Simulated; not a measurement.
These are results of DFT PBE, scalar-relativistic, plane waves, PAW, and for the lanthanide a 4f-in-core norm-conserving potential, not measurements. Settings: cutoff 660 eV, Γ-centred meshes spaced at most about 0.3 Å⁻¹, and about 0.25 Å⁻¹ or finer for metals (2π included), Gaussian smearing. No spin polarisation in the final relaxations.

These are static total energies at zero pressure. All come from trial cells, and lower structures may exist.

Problem. Which of these relaxed structures of PrGaSe2 is the lowest in energy?
A.

```
Pr Ga Se
1.0
     4.64390    0.00000    0.00000
     0.00000    4.64390    0.00000
     0.00000    0.00000    7.14140
Pr Ga Se
1 1 2
Cartesian
  0.0000 0.0000 0.0000
  2.3220 2.3220 3.5707
  0.0000 2.3220 1.6679
  2.3220 0.0000 5.4735
```

B.

```
Pr Ga Se
1.0
     4.18259    0.00000    0.00000
    -2.09129    3.62223    0.00000
     0.00000    0.00000   15.06934
Pr Ga Se
2 2 4
Direct
  0.66667 0.33333 0.75000
  0.33333 0.66667 0.25000
  0.00000 0.00000 0.50000
  0.00000 0.00000 0.00000
  0.66667 0.33333 0.12985
  0.33333 0.66667 0.87015
  0.33333 0.66667 0.62985
  0.66667 0.33333 0.37015
```

C.

```
Pr Ga Se
1.0
     4.99273    0.00000    0.00000
     0.00000    4.99273    0.00000
     0.00000    0.00000    3.80042
Pr Ga Se
1 1 2
Direct
  0.00000 0.00000 0.00000
  0.50000 0.50000 0.00000
  0.50000 0.00000 0.50000
  0.00000 0.50000 0.50000
```

Solution. B. It has space group P6_3/mmc (No. 194); the next, C, with Pr and Ga ordered on caesium chloride sites, space group P4/mmm (No. 123), lies 110 meV/atom higher. Counting Se atoms around Ga and Pr (those within 1.25 times the shortest such distance or 1.15 times the sum of covalent radii, 1.27 where that leaves under three; the shortest distance is added where it exceeds 1.18 times the sum of covalent radii), the lowest has Pr 6, Ga 6 from 3.1 Å and the next has Pr 8, Ga 8 from 3.1 Å.

Cells relaxed within their symmetry can be saddle points. Some types were kept out of the candidates beforehand, so the set may lack a known form.

The lanthanide is trivalent by construction, without f bands, f moments or other valences.

Timing: 3 of the runs behind this (PBE cell relaxation; inputs of 4 to 8 atoms) took 50 s to 7.7 min of wall time each, on one thread of Arm Neoverse V2. Launch command: `dft run input.yaml --threads 1 --pin off --max-ram 2560MiB --backend cpu --events-out ev --progress --plain --runs-dir out`. The hosts were shared, and the program was a development build.
